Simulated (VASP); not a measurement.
VASP 6.6.1 run: CaF$_{2}$

INCAR

```
SIGMA = 0.005
NSW = 0
ISMEAR = -5
IBRION = -1
GGA = PE
LREAL = .FALSE.
NELM = 85
LASPH = .TRUE.
PREC = Accurate
LWAVE = .FALSE.
NBANDS = 19
ENCUT = 520
EDIFF = 1E-7
LCHARG = .FALSE.
ISIF = 2
```

KPOINTS

```
KPOINTS created by Atomic Simulation Environment
0
Gamma
8 8 8
0 0 0
```

POSCAR

```
Ca F
 1.0000000000000000
     0.1517841601000000    2.7625934150000000    2.7625934150000000
     2.7625934150000000    0.1517841601000000    2.7625934150000000
     2.7625934150000000    2.7625934150000000    0.1517841601000000
 Ca  F
   1   2
Cartesian
 -0.0000000000000000 -0.0000000000000000 -0.0000000000000000
  1.4008631160213505  1.4008631160213505  1.4008631160213505
  4.2761078740786491  4.2761078740786491  4.2761078740786491
```

The recommended PBE PAW datasets give the neutral cell 24 valence electrons.

Command

```
mpirun -np 1 vasp_std
```

OSZICAR

```
N       E                     dE             d eps       ncg     rms          rms(c)
DAV:   1     0.212817570638E+03    0.21282E+03   -0.13701E+04  2470   0.129E+03
DAV:   2    -0.739055791578E+01   -0.22021E+03   -0.21430E+03  2867   0.350E+02
DAV:   3    -0.181478679689E+02   -0.10757E+02   -0.10709E+02  2871   0.815E+01
DAV:   4    -0.185179040696E+02   -0.37004E+00   -0.36931E+00  3754   0.120E+01
DAV:   5    -0.185207525659E+02   -0.28485E-02   -0.28484E-02  2792   0.119E+00    0.799E+00
DAV:   6    -0.172002906002E+02    0.13205E+01   -0.52658E+00  2647   0.162E+01    0.293E+00
DAV:   7    -0.171994679985E+02    0.82260E-03   -0.12851E-01  2839   0.348E+00    0.170E+00
DAV:   8    -0.172182954490E+02   -0.18827E-01   -0.41307E-02  2715   0.217E+00    0.232E-01
DAV:   9    -0.172200537979E+02   -0.17583E-02   -0.75389E-03  2848   0.696E-01    0.127E-01
DAV:  10    -0.172208310549E+02   -0.77726E-03   -0.16214E-03  2641   0.322E-01    0.233E-02
DAV:  11    -0.172208632066E+02   -0.32152E-04   -0.14987E-04  2824   0.940E-02    0.118E-02
DAV:  12    -0.172208650652E+02   -0.18586E-05   -0.14646E-05  3071   0.419E-02    0.296E-03
DAV:  13    -0.172208648552E+02    0.20995E-06   -0.12404E-06  2786   0.117E-02    0.161E-03
DAV:  14    -0.172208650174E+02   -0.16222E-06   -0.45770E-07  2595   0.496E-03    0.199E-04
DAV:  15    -0.172208650777E+02   -0.60291E-07   -0.82243E-09  2017   0.106E-03
   1 F= -.17220865E+02 E0= -.17220865E+02  d E =0.000000E+00
```

Standard output (part)

```
POSCAR found type information on POSCAR CaF
 POSCAR found :  2 types and       3 ions
 LDA part: xc-table for (Slater+PW92), standard interpolation
 POSCAR, INCAR and KPOINTS ok, starting setup
 WAVECAR not read
 entering main loop
```

From OUTCAR

```
k-points           NKPTS =     65   k-points in BZ     NKDIM =     65   number of bands    NBANDS=     19

   NELECT =      24.0000    total number of electrons

   dimension x,y,z NGX =    30 NGY =   30 NGZ =   30
   dimension x,y,z NGXF=    60 NGYF=   60 NGZF=   60

  energy-cutoff  :      520.00
  volume of cell :       38.70
      direct lattice vectors                 reciprocal lattice vectors
     0.151784160  2.762593415  2.762593415    -0.196631910  0.186391092  0.186391092
     2.762593415  0.151784160  2.762593415     0.186391092 -0.196631910  0.186391092
     2.762593415  2.762593415  0.151784160     0.186391092  0.186391092 -0.196631910

 k-points in reciprocal lattice and weights: KPOINTS created by Atomic Simulation Env
   0.00000000  0.00000000  0.00000000       0.002
   0.12500000  0.00000000  0.00000000       0.012
   0.25000000  0.00000000  0.00000000       0.012
   0.37500000  0.00000000  0.00000000       0.012
   0.50000000  0.00000000  0.00000000       0.006
   0.12500000  0.12500000 -0.00000000       0.012
   0.25000000  0.12500000 -0.00000000       0.023
   0.37500000  0.12500000 -0.00000000       0.023
   ...

 E-fermi :  -0.6596

 k-point     1 :       0.0000    0.0000    0.0000
  band No.  band energies     occupation
      1     -36.4721      2.00000
      2     -20.7491      2.00000
      3     -19.9472      2.00000
      4     -17.4024      2.00000
      5     -17.4024      2.00000
      6     -17.3684      2.00000
      7      -3.0661      2.00000
      8      -2.8979      2.00000
      9      -2.8979      2.00000
     10      -0.9857      2.00000
     11      -0.9857      2.00000
     12      -0.8847      2.00000
     13       6.9005      0.00000
     14       8.6743      0.00000
     15       8.6743      0.00000
     16      10.6813      0.00000
     17      11.0452      0.00000
     18      11.0452      0.00000
     19      15.5747      0.00000

 k-point     2 :       0.1250    0.0000    0.0000
  band No.  band energies     occupation
      1     -36.4647      2.00000
      2     -20.8012      2.00000
      3     -19.9807      2.00000
      4     -17.4129      2.00000
      5     -17.3844      2.00000
      6     -17.3274      2.00000
      7      -2.9691      2.00000
      8      -2.8283      2.00000
      9      -2.7614      2.00000
     10      -1.1786      2.00000
     11      -1.0528      2.00000
     12      -0.9793      2.00000
     13       7.3217      0.00000
     14       8.6655      0.00000
     15       8.7533      0.00000
     16      10.6266      0.00000
     17      10.8981      0.00000
     18      11.0185      0.00000
     19      15.8214      0.00000

 k-point     3 :       0.2500    0.0000    0.0000
  band No.  band energies     occupation
      1     -36.4467      2.00000
      2     -20.8871      2.00000
      3     -20.1094      2.00000
      4     -17.4380      2.00000
      5     -17.4189      2.00000
      6     -17.1359      2.00000
      7      -2.7353      2.00000
      8      -2.6562      2.00000
      9      -2.4238      2.00000
     10      -1.5859      2.00000
     11      -1.2111      2.00000
     12      -1.2097      2.00000
     13       8.2381      0.00000
     14       8.6592      0.00000
     15       8.9404      0.00000
     16      10.5038      0.00000
     17      10.6929      0.00000
     18      10.9530      0.00000
     19      14.9793      0.00000

 ...

  Total        1.9258596      1.9258596      1.9258596     -0.4830461     -0.4830461     -0.4830461
  in kB       79.7385332     79.7385332     79.7385332    -20.0001026    -20.0001026    -20.0001026
  external PRESSURE =      79.7385332 kB  Pullay stress =       0.0000000 kB

 POSITION                                       TOTAL-FORCE (eV/Angst)
 -----------------------------------------------------------------------------------
      0.00000      0.00000      0.00000        -0.000000     -0.000000     -0.000000
      1.40086      1.40086      1.40086        -0.017301     -0.017301     -0.017301
      4.27611      4.27611      4.27611         0.017301      0.017301      0.017301
 -----------------------------------------------------------------------------------
    total drift:                                0.000000     -0.000000      0.000000

  FREE ENERGIE OF THE ION-ELECTRON SYSTEM (eV)
  ---------------------------------------------------
  free  energy   TOTEN  =       -17.2208650777 eV

  energy  without entropy=      -17.2208650777  energy(sigma->0) =      -17.22086508
```

It converged. Results: gap between bands v and c on the k mesh 7.60 eV; least direct gap on the k mesh 7.79 eV; pressure 8.0 GPa; largest force 0.03 eV/Å. Band v is the last that the valence electrons fill when counted band by band, and c is the next.

On sound settings PBE gives a gap of 7.60 eV on its mesh and a pressure of 8.0 GPa for the intended cell.

The run took about 62 s on one core of a shared host (Intel Xeon Platinum 8488C) and held 0.2 GiB at most.
